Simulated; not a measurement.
## Structures of HfTiH6: which is lowest?

Plane-wave DFT with scalar-relativistic PAW potentials, cutoff 420 eV, Γ-centred meshes chosen by cell and gap, Gaussian smearing with energies taken to zero width. Every cell was relaxed (cell and atoms) in a run of its own, within the symmetry of its start. Functional: PBE.

Relaxed structures (starts from databases or built by putting these elements on another compound's sites):
A. Fm-3m, 8 atoms in the computed cell, a = 7.408 Å; sites (symmetry × multiplicity) Hf m-3m × 4, Ti m-3m × 4, H 4m.m × 24; start: built
B. R-3m, 8 atoms in the computed cell, a = 5.258 Å, c = 6.795 Å; sites (symmetry × multiplicity) Hf -3m × 3, Ti -3m × 3, H .m × 18; start: built

Q: Rank them by energy. Could pressure change the order?

A:
| structure | group | E − E(lowest) (meV/atom) | V (Å³/atom) | gap on mesh (eV) |
| --- | --- | --- | --- | --- |
| B | R-3m | 0.0 | 6.78 | 0.00 |
| A | Fm-3m | 141 | 12.71 | 0.00 |

B is lowest, 141 meV/atom under A. The lowest is also the densest of these, so pressure wouldn't bring one of the others in at first order. Other structures may lie lower than all of these, and vibrations aren't counted.

Spin-orbit coupling is left out, which matters for the bands of heavy elements.

Time and hardware: of two timed runs behind this (PBE cell relaxation; inputs of 8 atoms), the shorter took 32 s of wall time and the longer 91 s, on one thread of Arm Neoverse V1 or Arm Neoverse V2. Launch command: `dft run input.yaml --threads 1 --pin off --max-ram 2560MiB --backend cpu --events-out ev --progress --plain --runs-dir out`. The hosts were shared, and the program was a development build.
